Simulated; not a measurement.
# GdNi (CrB type): bands and what follows from them

Aim: the bands of GdNi (CrB type) near the Fermi level, with what follows from them: the Fermi surface and transport coefficients.

Program: an electronic-structure code. Level of theory: DFT PBE+U (U_eff = 7 eV on Gd 4f), scalar-relativistic, plane waves, PAW. These are calculated values, not measurements.

3 further runs of the same task are left out: 3 set aside as unsound or not needed.

## (1) The structure to begin with

It takes space group Cmcm (No. 63, orthorhombic). Conventional cell: a = 3.782 Å, b = 10.355 Å, c = 4.211 Å, α = 90.00°, β = 90.00°, γ = 90.00°. Gd (site symmetry m2m) is surrounded by 7 Ni at 2.89 to 3.00 Å. Around Ni (site symmetry m2m) lie 2 Ni at 2.57 Å and 7 Gd at 2.89 to 3.00 Å.

Structure file:

```cif
data_structure
_symmetry_space_group_name_H-M 'Cmcm'
_symmetry_Int_Tables_number 63
_cell_length_a 3.7821
_cell_length_b 10.3554
_cell_length_c 4.2110
_cell_angle_alpha 90.000
_cell_angle_beta 90.000
_cell_angle_gamma 90.000
_cell_volume 164.92
loop_
_atom_site_label
_atom_site_type_symbol
_atom_site_symmetry_multiplicity
_atom_site_Wyckoff_symbol
_atom_site_fract_x
_atom_site_fract_y
_atom_site_fract_z
_atom_site_occupancy
Gd1 Gd 4 c 0.50000 0.63968 0.25000 1
Ni1 Ni 4 c 0.50000 0.92895 0.25000 1
```

Origin of the cell: volume kept, shape and atoms relaxed. An earlier run on this cell at PBE+U (U_eff = 7 eV on Gd 4f) gave 0.91 GPa at 20.615 Å³/atom (8×8×8 mesh), a metal on this mesh, spin moments in the atoms' spheres Gd 7.13; Ni -0.14 μB.

## (2) Bands on a fine mesh, Fermi surface

Input file input.yaml:

```yaml
crystal:
  lattice:
    - [1.891026447, -5.1777114167, 0.0]
    - [1.891026447, 5.1777114167, 0.0]
    - [0.0, 0.0, 4.2109695826]
  atoms:
    - { symbol: Gd, position: [0.8603202468, 0.1396797532, 0.25], spin: 7.84 }
    - { symbol: Gd, position: [0.1396797532, 0.8603202468, 0.75], spin: 7.84 }
    - { symbol: Ni, position: [0.5710538436, 0.4289461564, 0.25], spin: -0.15 }
    - { symbol: Ni, position: [0.4289461564, 0.5710538436, 0.75], spin: -0.15 }
basis:
  ecutwfc: 420
  ecutrho_ratio: 4
kpoints:
  mp_grid: { grid: [8, 8, 8] }
hamiltonian:
  xc: pbe
  hubbard: { sites: [{ species: Gd, l: f, u_eff: 7.0 }] }
scf:
  occupations: { method: gaussian, width: 0.05 }
  lower_state_search: "off"
output:
  forces: true
  stress: true
  eigenvalues: true
  populations: true
  hubbard: { sites: [{ species: Gd, l: f }] }
  eigenstates:
    nscf_kmesh: { grid: [12, 12, 10] }
    de_dk: true
    e_range: [-2.5, 2.5]
  write_density: true
  write_potential: true
  elf: true
  volumetric_format: npy
magnetization:
  spin_polarized: true
checkpoint:
  read: start.run
  write: ck
  compress: false
  write_wavefunctions: false
  write_every: 100000
```

It reads its starting density from start.run, saved by an earlier run on this cell.

Run with:

```
dft run input.yaml --threads 4 --pin off --max-ram 9216MiB --backend cpu --events-out ev --progress --plain --runs-dir out
```

The program printed:

```text
Warning: checkpoint.read: spin seed differs: saved 5ff6a6987d96…, current 1f51cf94f631…; the loaded state replaces the seed-built initial guess (but the starting_ns of a DFT+U solve that opens without the state's occupation matrices), so the run may converge into the producing seed's basin, or, where the symmetry group that follows from this deck's starting moments and starting_ns does not hold the saved magnetisation, lose that magnetisation at its first build. Where atoms have moved since the state was saved, this difference can also decide whether moments are moved with them. A self-consistent run of this deck without the state starts from its starting moments and, under a DFT+U term, its starting_ns
Warning: RAYON_NUM_THREADS=4 ignored (pool sized by the plan → 4); use --threads N
Gd: projections on atomic orbitals take those of the free atom [Kr 4d10] 4f7 5s2 5p6 5d1 6s2, of charge +0.00 (hamiltonian.pseudopotentials.projection_atoms); the dataset's partial waves leave at most 2.5e-4 of an orbital's norm unspanned inside its sphere
Ni: projections on atomic orbitals take those of the free atom [Ne] 3s2 3p6 3d8 4s2, of charge +0.00 (hamiltonian.pseudopotentials.projection_atoms); the dataset's partial waves leave at most 1.6e-6 of an orbital's norm unspanned inside its sphere
Engine: dft, aarch64-unknown-linux-gnu
Pseudopotentials: kind: paw
Pseudopotential: Gd, paw, valence charge 18, recommended cutoff 420 eV (normal), Gd.paw
Pseudopotential: Ni, paw, valence charge 18, recommended cutoff 420 eV (normal), Ni.paw
Functional definition: PBE
  parameter kappa = 0.804
  parameter beta = 0.06672455060314922
  exchange = pbe_x(kappa = kappa, mu = beta*pi^2/3)
  correlation = pbe_c(beta = beta)
Crystal: 4 atoms, lattice volume = 82.461 Å³
Basis set: ecut = 420 eV, 1625 PW (Γ), exchange–correlation on 80×80×60 points (8 copies of the dense FFT grid, shifted against one another)
Bands: 53, of which v1, the nominal top of the filled ones, is band 36 counted from 1 (35 counted from 0)
Symmetry: 8 space group operations
Space group: Cmcm (ITA 63), of the structure as read, at distance tolerance 4.4e-5 Å
Magnetic group: BNS 63.457 (UNI 555), of the structure as read, at distance tolerance 4.4e-5 Å
k-points: 105 of 512
Non-local potential: Gd, projectors of the file, l = 0: 3, l = 1: 2, l = 2: 2, l = 3: 3
Non-local potential: Ni, projectors of the file, l = 0: 3, l = 1: 2, l = 2: 3, l = 3: 1
PAW form: soft (Blöchl's): semilocal exchange-correlation on the pseudo side does not see the compensation charge
PAW one-centre angular grid: Gd, 590 points (default); XC on 64 Gauss nodes
PAW one-centre angular grid: Ni, 590 points (default); XC on 64 Gauss nodes
Initial density: read from a saved state, or passed on in memory by an earlier SCF of this step, an earlier step, the calling program or the single point that the run made first
Stability of the state it starts from, as read at its close in the collinear treatment: not read negative (Ritz values of 1 − χ₀K, real part plus size of imaginary part, from 0.98 to 1.1, by its mixing steps under the symmetry group of the SCF that read it); its run was given moments
Starting moments: Σ|m| = 15.98 μB on 4 of 4 sites; this step starts from the density that it was given
Initial wavefunctions: pseudopotential atomic-orbital guess
Functional: x = pbe(κ = 0.804, μ = 0.2195149727645171), c = pbe(β = 0.06672455060314922)
iter 1 solved again at ethr=2.42e-8 eV; its pass at ethr=3.10e-3 eV (dr2=1.74e-5 eV) is discarded
SCF iter   1: F=—  HF=-30345.174316 eV  |F-HF|=—  |Δ(HF+E_count)|=         —  Δρ=1.18e-6 (↑1.18e-6 ↓1.09e-6)  dr2=2.39e-9  dr2_m=1.76e-11  M=14.645 μB ∫|m|=15.244 μB  β_m=0.30  ethr=2.42e-8  ⟨swp⟩=4.0  Hψ=77028  notcnv=0
preconditioner: auto → Kerker (q_TF=auto, 2.667 Å⁻¹)  [metal: Δε(μ)=0.016 eV  Ē_g=11.654 eV  σ=0.050 eV  W_gap=0.17  n_scr=26 (ndim 8)  ℏωp=29.5 eV  f_vac=0.000  D(μ)=2.35/eV (n_scr^D=12)]
spin=Collinear: Kerker preconditioning applied to the charge; magnetization (m = ρ↑ − ρ↓) channel mixes plain (no charge-response kernel on spin).
SCF iter   2: F=—  HF=-30345.174317 eV  |F-HF|=—  |Δ(HF+E_count)|=   3.52e-7  Δρ=2.50e-6 (↑2.50e-6 ↓2.31e-6)  dr2=1.40e-8  dr2_m=1.61e-11  M=14.645 μB ∫|m|=15.244 μB  β_m=0.30  ethr=3.32e-12  ⟨swp⟩=3.5  Hψ=26682  notcnv=0
SCF iter   3: F=—  HF=-30345.174317 eV  |F-HF|=—  |Δ(HF+E_count)|=  8.26e-10  Δρ=8.41e-7 (↑7.61e-7 ↓8.41e-7)  dr2=1.44e-9  dr2_m=6.25e-12  M=14.645 μB ∫|m|=15.244 μB  β_m=0.65  ethr=3.32e-12  ⟨swp⟩=2.0  Hψ=13336  notcnv=0
SCF iter   4: F=—  HF=-30345.174317 eV  |F-HF|=—  |Δ(HF+E_count)|=  4.22e-10  Δρ=8.61e-7 (↑8.61e-7 ↓6.22e-7)  dr2=1.33e-9  dr2_m=1.13e-11  M=14.645 μB ∫|m|=15.244 μB  β_m=0.73  ethr=1.99e-12  ⟨swp⟩=2.0  Hψ=13428  notcnv=0
SCF iter   5: F=—  HF=-30345.174317 eV  |F-HF|=—  |Δ(HF+E_count)|=  8.73e-11  Δρ=4.05e-7 (↑4.05e-7 ↓3.17e-7)  dr2=2.94e-10  dr2_m=1.82e-12  M=14.645 μB ∫|m|=15.244 μB  β_m=0.65  ethr=1.84e-12  ⟨swp⟩=1.0  Hψ=11130  notcnv=0
SCF iter   6: F=—  HF=-30345.174317 eV  |F-HF|=—  |Δ(HF+E_count)|=  1.82e-11  Δρ=1.81e-7 (↑1.81e-7 ↓1.51e-7)  dr2=5.74e-11  dr2_m=2.82e-13  M=14.645 μB ∫|m|=15.244 μB  β_m=0.70  ethr=1.00e-12  ⟨swp⟩=1.0  Hψ=11134  notcnv=0
SCF iter   7: F=—  HF=-30345.174317 eV  |F-HF|=—  |Δ(HF+E_count)|=  7.28e-12  Δρ=7.85e-8 (↑7.85e-8 ↓7.67e-8)  dr2=1.16e-11  dr2_m=5.59e-14  M=14.645 μB ∫|m|=15.244 μB  β_m=0.85  ethr=1.00e-12  ⟨swp⟩=1.0  Hψ=11132  notcnv=0
SCF iter   8: F=-30345.174317 eV  HF=-30345.174317 eV  |F-HF|=0.00e0  |Δ(HF+E_count)|=  3.64e-12  Δρ=4.07e-8 (↑3.90e-8 ↓4.07e-8)  dr2=3.51e-12  dr2_m=6.46e-15  M=14.645 μB ∫|m|=15.244 μB  ethr=1.00e-12  ⟨swp⟩=5.5  Hψ=42867  notcnv=0
SCF 1 converged in 8 iterations: F = -30345.174317 eV  dr2 = 3.51e-12
NSCF: frozen V_eff on 258 k-points
SCF converged after 8 iterations
Magnetization: 14.6455 μB (43.3227 up, 28.6773 down)
Absolute magnetization: 15.2436 μB (∫|ρ↑−ρ↓|, with the PAW one-centre terms)
Spin contamination: 0.0803 ħ² per cell (⟨S²⟩ above its minimum at these occupations)
Per-site moments (μB) at R_I (Å): [(7.1293448050037584, 1.1911277888712728), (7.129344805003759, 1.1911277888712728), (-0.13609381666930412, 1.0596216284383186), (-0.13609381666930337, 1.0596216284383186)]
Free energy (F): -30345.174317 eV
Harris-Foulkes:  -30345.174317 eV  (|F-HF|=0.00e0)
Internal energy: -30345.171383 eV  (E = F + TS)
E sigma→0 (E₀):  -30345.172850 eV
Entropy (-TS):   -0.002934 eV (-0.733 meV/atom)
Fermi energy:    14.701454 eV
--- Per-component energies (eV) ---
  E_band       = -711.435422
  E_kinetic    = 1380.589876
  E_local      = -12522.297878  (includes V_loc(G=0)·N_el)
  E_nonlocal   = 1845.712150
  E_hartree    = 5313.025533
  E_xc         = -638.474164
  E_vxc        = -727.403295  (∫ρ·V_xc dr)
  E_hubbard    = 0.148280  (on-site DFT+U / exact-exchange correction)
  E_vhub       = -48.805868  (the Hubbard potential's part of the band-sum identity)
  E_paw        = -16160.367398  (= ΣΔE_a)
  E_vpaw       = -1265.282298  (= ΣTr[D̂ρ^β])
  E_aug_tail   = 0.001014  (compensation charges beyond the density's cutoff)
  E_ewald      = -9563.508797
  E_smearing   = -0.002934  (= −TS)
  E_closure    = -0.000000  (closes the sum)
  Σ components = -30345.174317   (vs F -30345.174317, Δ=0.00e0)
--- Forces (eV/Å), atoms counted from 1 ---
  atom   1  Gd    -0.00000000    -0.00029281     0.00000000
  atom   2  Gd     0.00000000     0.00029281     0.00000000
  atom   3  Ni     0.00000000     0.01024803     0.00000000
  atom   4  Ni    -0.00000000    -0.01024803     0.00000000
  max |Σ_I F_I| component: 0.00e0 eV/Å
--- Stress (GPa, compression-positive) ---
        0.917136      -0.000000       0.000000
       -0.000000       0.863029      -0.000000
        0.000000      -0.000000       0.959216
  P = ⅓ Tr σ = 0.9131 GPa (9.131 kbar)
--- Band table (eV; the first three rows and the last of 210) ---
  k-point 0 ↑: bands = ["-88.0987", "-88.0912", "-48.5291", "-48.5242", "-48.5021", "-48.4963", "-48.4886", "-48.4761", "-30.4889", "-30.4285", "-8.1274", "-7.9648", "-7.7731", "-7.6802", "-7.6724", "-7.6487", "6.2714", "6.2940", "6.2946", "6.2952", "6.3014", "6.3039", "6.3139", "6.3247", "6.3386", "6.3410", "6.3435", "6.3485", "6.3555", "6.3600", "8.2819", "11.3510", "11.7977", "12.1227", "12.2394", "12.5026", "12.9725", "13.3289", "13.4155", "13.4362", "13.4889", "13.6940", "15.4919", "15.5605", "15.5690", "16.4328", "16.6217", "16.8679", "17.7843", "18.1252", "18.9482", "19.3556", "19.7751"]
  k-point 1 ↑: bands = ["-88.0984", "-88.0915", "-48.5296", "-48.5248", "-48.5005", "-48.4960", "-48.4889", "-48.4767", "-30.4862", "-30.4304", "-8.1089", "-7.9680", "-7.7691", "-7.6983", "-7.6833", "-7.6658", "6.2755", "6.2784", "6.2903", "6.3000", "6.3013", "6.3114", "6.3163", "6.3258", "6.3284", "6.3438", "6.3447", "6.3543", "6.3582", "6.3602", "8.4681", "11.4068", "11.7449", "12.1977", "12.4490", "12.5355", "12.9074", "13.2161", "13.4115", "13.4543", "13.5175", "13.7034", "15.2249", "15.5672", "15.6028", "16.1715", "16.3575", "16.7774", "17.6183", "18.6011", "18.9440", "19.2669", "19.9590"]
  k-point 2 ↑: bands = ["-88.0976", "-88.0923", "-48.5304", "-48.5263", "-48.4963", "-48.4951", "-48.4897", "-48.4786", "-30.4787", "-30.4361", "-8.0566", "-7.9711", "-7.7645", "-7.7580", "-7.7151", "-7.6923", "6.2653", "6.2745", "6.2950", "6.2961", "6.2976", "6.3123", "6.3236", "6.3251", "6.3347", "6.3392", "6.3436", "6.3456", "6.3699", "6.3712", "9.0002", "11.4743", "11.7411", "12.3758", "12.6336", "12.8115", "12.8249", "12.8379", "13.3535", "13.6502", "13.6781", "13.6806", "14.5840", "15.4575", "15.5421", "15.6639", "16.1130", "16.4700", "17.6048", "18.8957", "19.2259", "19.2909", "20.4101"]
  k-point 104 ↓: bands = ["-88.2802", "-88.2802", "-48.7155", "-48.7155", "-48.6733", "-48.6733", "-48.6622", "-48.6622", "-27.2984", "-27.2984", "-5.9114", "-5.9114", "-5.3733", "-5.3733", "-5.2775", "-5.2775", "11.6800", "11.6800", "12.3380", "12.3380", "12.5936", "12.5936", "12.6320", "12.6320", "13.1434", "13.1434", "13.3513", "13.3513", "14.5091", "14.5091", "17.0739", "17.0739", "17.1707", "17.1707", "18.3274", "18.3274", "18.3940", "18.3940", "18.5422", "18.5422", "18.6689", "18.6689", "18.6997", "18.6997", "18.7261", "18.7261", "18.8207", "18.8207", "19.1294", "19.1294", "19.4004", "19.4004", "20.9236"]
Occupation matrices written to <dir>
--- Löwdin populations: 4 sites ---
  site symbol       q [e]    m [muB]
     0     Gd     18.0587     7.4511
     1     Gd     18.0587     7.4511
     2     Ni     17.7714    -0.1567
     3     Ni     17.7714    -0.1567
  spilling = 0.004720 (of n_electrons = 72.000000)
--- Occupation matrices: 2 shells (run DFT+U table (all-electron-ortho-atomic); ε = 9.08e-7) ---
  Gd0 f_4F: site group C2v (mm2)
  Gd0 f_4F up     Tr n = 6.9967  λ = 0.999 1.000 1.000 1.000 1.000 1.000 1.000  [xz2 0.70 B1(1.00) | xyz 1.00 A2(1.00) | y(3x2-y2) 0.82 A1(1.00) | z(x2-y2) 0.96 B2(1.00) | x(x2-3y2) 0.70 B1(1.00) | yz2 0.82 A1(1.00) | z3 0.96 B2(1.00)]
  Gd0 f_4F dn     Tr n = 0.0179  λ = 0.002 0.002 0.002 0.003 0.003 0.003 0.003  [yz2 0.65 A1(1.00) | z3 0.82 B2(1.00) | x(x2-3y2) 0.56 B1(1.00) | xyz 1.00 A2(1.00) | y(3x2-y2) 0.65 A1(1.00) | xz2 0.56 B1(1.00) | z(x2-y2) 0.82 B2(1.00)]
  Gd1 f_4F: site group C2v (mm2)
  Gd1 f_4F up     Tr n = 6.9967  λ = 0.999 1.000 1.000 1.000 1.000 1.000 1.000  [xz2 0.70 B1(1.00) | xyz 1.00 A2(1.00) | y(3x2-y2) 0.82 A1(1.00) | z(x2-y2) 0.96 B2(1.00) | x(x2-3y2) 0.70 B1(1.00) | yz2 0.82 A1(1.00) | z3 0.96 B2(1.00)]
  Gd1 f_4F dn     Tr n = 0.0179  λ = 0.002 0.002 0.002 0.003 0.003 0.003 0.003  [yz2 0.65 A1(1.00) | z3 0.82 B2(1.00) | x(x2-3y2) 0.56 B1(1.00) | xyz 1.00 A2(1.00) | y(3x2-y2) 0.65 A1(1.00) | xz2 0.56 B1(1.00) | z(x2-y2) 0.82 B2(1.00)]
  Tr n, λ and their labels are of the run-group-symmetrised matrices; stabiliser: 8 of 16 elements of G0×{1,Θ} (closed), max defect 2.7e-15 at τ = 1.9e-7
--- Fermi surface from the table of eigenstates, both spin states counted (twice the sheets' area in a run without spin) ---
  How far the three rows differ hints at the mesh's error and does not bound it.
  reading                E - E_F (eV)   area (Å⁻²)  resistivity times mean free path along x, y, z (Ω·m²), under one mean free path over the surface
  by tetrahedra               -0.0054       23.571  1.3145e-15  1.8827e-15  9.7932e-16
  by the states' slopes       -0.0040       24.639  1.1772e-15  1.7400e-15  1.0064e-15
  on every second point        0.0038       20.273  1.3807e-15  1.8305e-15  1.3911e-15
```

Run time: 48 s. Hardware: 4 threads of Arm Neoverse V1, shared host; peak memory 1.9 GiB.

This gives: volume 20.615 Å³/atom, pressure 0.91 GPa, no gap, spin moments in the atoms' spheres Gd 7.13; Ni -0.14 μB.

Bands that cross the Fermi level on the 12×12×10 mesh (edges cut at 2.5 eV from it):

| spin | band | lowest (eV) | highest (eV) |
| --- | --- | --- | --- |
| down | 29 | -0.83 | 1.17 |
| down | 30 | -0.46 | 1.43 |
| up | 43 | -0.92 | 0.79 |
| up | 44 | -0.75 | 0.89 |
| up | 45 | -0.45 | 1.78 |

The maps below are laid out on this run's own conventional cell (a, b, c = 3.782, 10.355, 4.211 Å).

Density in a lattice plane of the grid's cell (edges 10.36 and 4.21 Å, at 0.000 of the third edge), which holds Gd and Ni.

Ten even steps from '0' (0.07 e/Å³) to '9' (45.43 e/Å³):
```
000000000000001000001100
000000000000059100002210
000000000000001000001100
000000000000000000000000
000110000010000000000000
001220000195000000000000
000110000010000000000000
000000000000000000000000
```
Columns run along the first of these edges and rows up along the second, over one cell in 24 and 8 even steps from the bottom left corner. Atoms in the plane (fractional): Gd at (0.14, 0.25), Gd at (0.86, 0.75), Ni at (0.43, 0.25), Ni at (0.57, 0.75).

ELF in the same plane.

Values, 6 rows by 12 columns:
```
0.11 0.28 0.22 0.26 0.24 0.36 0.20 0.46 0.24 0.24 0.78 0.82
0.11 0.28 0.22 0.26 0.24 0.36 0.20 0.46 0.24 0.24 0.78 0.82
0.12 0.17 0.36 0.12 0.48 0.21 0.29 0.21 0.48 0.12 0.36 0.17
0.11 0.82 0.78 0.24 0.24 0.46 0.20 0.36 0.24 0.26 0.22 0.28
0.11 0.82 0.78 0.24 0.24 0.46 0.20 0.36 0.24 0.26 0.22 0.28
0.12 0.17 0.36 0.12 0.48 0.21 0.29 0.21 0.48 0.12 0.36 0.17
```
Columns run along the first of these edges and rows up along the second, over one cell in 12 and 6 even steps from the bottom left corner. Atoms in the plane (fractional): Gd at (0.14, 0.25), Gd at (0.86, 0.75), Ni at (0.43, 0.25), Ni at (0.57, 0.75).

Both are smooth fields of the valence electrons: close to the nuclei they are not physical.

Spin density (up less down) in a lattice plane of the grid's cell (edges 10.36 and 4.21 Å, at 0.000 of the third edge), which holds Gd and Ni.

Values in e/Å³, 6 rows by 12 columns:
```
 0.02  0.01  0.01  0.01  0.01  0.01 -0.01 -0.20  0.00  0.04  5.55  1.45
 0.02  0.01  0.01  0.01  0.01  0.01 -0.01 -0.20  0.00  0.04  5.55  1.45
 0.01  0.03  0.05  0.02  0.01  0.00  0.00  0.00  0.01  0.02  0.05  0.03
 0.02  1.45  5.55  0.04  0.00 -0.20 -0.01  0.01  0.01  0.01  0.01  0.01
 0.02  1.45  5.55  0.04  0.00 -0.20 -0.01  0.01  0.01  0.01  0.01  0.01
 0.01  0.03  0.05  0.02  0.01  0.00  0.00  0.00  0.01  0.02  0.05  0.03
```
Columns run along the first of these edges and rows up along the second, over one cell in 12 and 6 even steps from the bottom left corner. Atoms in the plane (fractional): Gd at (0.14, 0.25), Gd at (0.86, 0.75), Ni at (0.43, 0.25), Ni at (0.57, 0.75).

The highest ELF values outside the cores: 0.50 beside Ni, off the lines to its neighbours, 1.6 Å from Ni.

(Continued in part 2 of 2.)
